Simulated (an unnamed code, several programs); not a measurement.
An ordered 4-atom cell of Cd2SO on the zincblende lattice (P-4m2), relaxed with r2SCAN in the unnamed code (plane waves, PAW): it is tetragonal, P-4m2 (No. 115); conventional cell a = 3.919 Å, c = 5.288 Å, 20.30 Å³ an atom. Around O lie 4 Cd at 2.23 Å; around Cd lie 2 O at 2.23 Å and 2 S at 2.51 Å; around S lie 4 Cd at 2.51 Å. The cell was then scaled with its shape and fractional coordinates held, which makes it stiffer than a relaxed compression. Note: simulated data, non-magnetic, for a generated structure that need not be the stable one.

```tsv
V (Å³/atom)	E (meV/atom)
19.086	20.34
20.304	0.00
20.913	4.47
21.522	16.72
```

(1) Pass a cubic E = c₀ + c₁u + c₂u² + c₃u³, with u = V − 20.456 Å³, through these points.

(2) Where is the minimum, and what bulk modulus follows?

(3) Predict the energy and the pressure at the withheld volume, 19.695 Å³.

Results:

(1) c₀ = 0.31, c₁ = +3.861, c₂ = 11.991, c₃ = -1.0958 (meV and Å³).

(2) dE/du = 0 at u = -0.158, so V₀ = 20.30 Å³. B = V₀ d²E/dV² = 20.30 × (2c₂ + 6c₃u) = 20.30 × 25.018 = 508 meV/Å³, and 1 meV/Å³ is 0.16022 GPa: 81 GPa. A third-order Birch-Murnaghan fit to all five points gives 20.30 Å³ and 81 GPa.

(3) With u = -0.761: E ≈ 4.80 meV and P = −dE/dV ≈ +2.61 GPa. The run gives 4.74 meV and, from its stress, +2.60 GPa.

Timing: 5 of the runs behind this (r2SCAN single point; inputs of 4 atoms) took 8.2 to 8.6 s of wall time each (median 8.4 s), on 2 threads of Arm Neoverse V1. Launch command: `dft run input.yaml --threads 2 --pin off --max-ram 2764MiB --backend cpu --events-out ev --progress --plain --runs-dir out`. The hosts were shared, so the times are rough. The unnamed code was a development build.
